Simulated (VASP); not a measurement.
# Se: relaxation of the cell

Se, P3_121 (no. 152), 3 atoms in the cell. AM05; PAW potentials Se_GW (PBE set).

What the run is for: choice of potentials; Relaxation passes: 2.

## Input

INCAR.step1:
```
  GGA = AM
  ISMEAR = 0
  SIGMA = 0.03
  LWAVE = F
  LCHARG = F
  NSW = 60
  PREC = Accurate
  LASPH = T
  LREAL = F
  ALGO = Normal
  EDIFF = 1E-7
  NELM = 120
  GGA_COMPAT = F
  IBRION = 2
  ISIF = 3
  EDIFFG = -0.005
  NELMIN = 4
  ENCUT = 500
  EFERMI = MIDGAP
```

INCAR.step3, as INCAR.step1 but for:
```
- NSW = 60
- IBRION = 2
- ISIF = 3
- EDIFFG = -0.005
- NELMIN = 4
+ ISIF = 2
```

KPOINTS:
```
k-points
0
Gamma
  6 6 5
```

POSCAR.step1:
```
Se
1.0
    4.3662000000      0.0000000000      0.0000000000
   -2.1831000000      3.7812401180      0.0000000000
    0.0000000000      0.0000000000      4.9536000000
Se
3
Direct
    0.7746000000      0.7746000000      0.0000000000
    0.0000000000      0.2254000000      0.6666666667
    0.2254000000      0.0000000000      0.3333333333
```

Commands (each step's output is kept before the next begins):
```
cat potpaw_PBE.64/Se_GW/POTCAR > POTCAR
cp INCAR.step1 INCAR
cp POSCAR.step1 POSCAR
mpirun -np 1 vasp_std > vasp.out
cp CONTCAR POSCAR
mpirun -np 1 vasp_std > vasp.out
cp CONTCAR POSCAR
cp INCAR.step3 INCAR
mpirun -np 1 vasp_std > vasp.out
```

## Result

- Volume (A^3): 78.294
- Pressure left (GPa): -0.01
- Ionic steps: 17
- SCF steps in all: 146

Ionic steps (each pass sets up its plane waves anew for its first cell):

| Pass | Step | Energy (eV) | Largest force (eV/A) | Volume (A^3/atom) | Pressure (GPa) | SCF steps |
|---|---|---|---|---|---|---|
| 1 | 1 | -10.78860 | 0.1817 | 27.2607 | 0.82 | 13 |
| 1 | 2 | -10.78933 | 0.1593 | 27.8163 | -0.94 | 9 |
| 1 | 3 | -10.79277 | 0.0014 | 27.5485 | -0.12 | 7 |
| 1 | 4 | -10.79344 | 0.0087 | 27.4964 | -0.12 | 6 |
| 1 | 5 | -10.79471 | 0.0393 | 27.3389 | -0.11 | 8 |
| 1 | 6 | -10.79396 | 0.1008 | 27.0187 | -0.09 | 9 |
| 1 | 7 | -10.79494 | 0.0595 | 27.2349 | -0.10 | 8 |
| 1 | 8 | -10.79569 | 0.0518 | 27.0974 | -0.11 | 8 |
| 1 | 9 | -10.79745 | 0.0322 | 26.6867 | -0.08 | 9 |
| 1 | 10 | -10.79834 | 0.0055 | 25.8731 | 0.07 | 9 |
| 1 | 11 | -10.79850 | 0.0124 | 26.1001 | 0.02 | 8 |
| 1 | 12 | -10.79849 | 0.0117 | 26.0759 | 0.02 | 5 |
| 1 | 13 | -10.79846 | 0.0219 | 26.1445 | -0.13 | 6 |
| 1 | 14 | -10.79852 | 0.0022 | 26.1042 | -0.04 | 5 |
| 1 | 15 | -10.79853 | 0.0006 | 26.0945 | 0.02 | 5 |
| 1 | 16 | -10.79854 | 0.0012 | 26.0981 | -0.00 | 5 |
| 2 | 17 | -10.79836 | 0.0011 | 26.0981 | -0.01 | 13 |

The volume after each pass is 26.0981, 26.0981 A^3/atom.

VASP 6.6.1 took 209 s on 1 core (Intel Xeon 6975P-C (Granite Rapids)), a shared host.
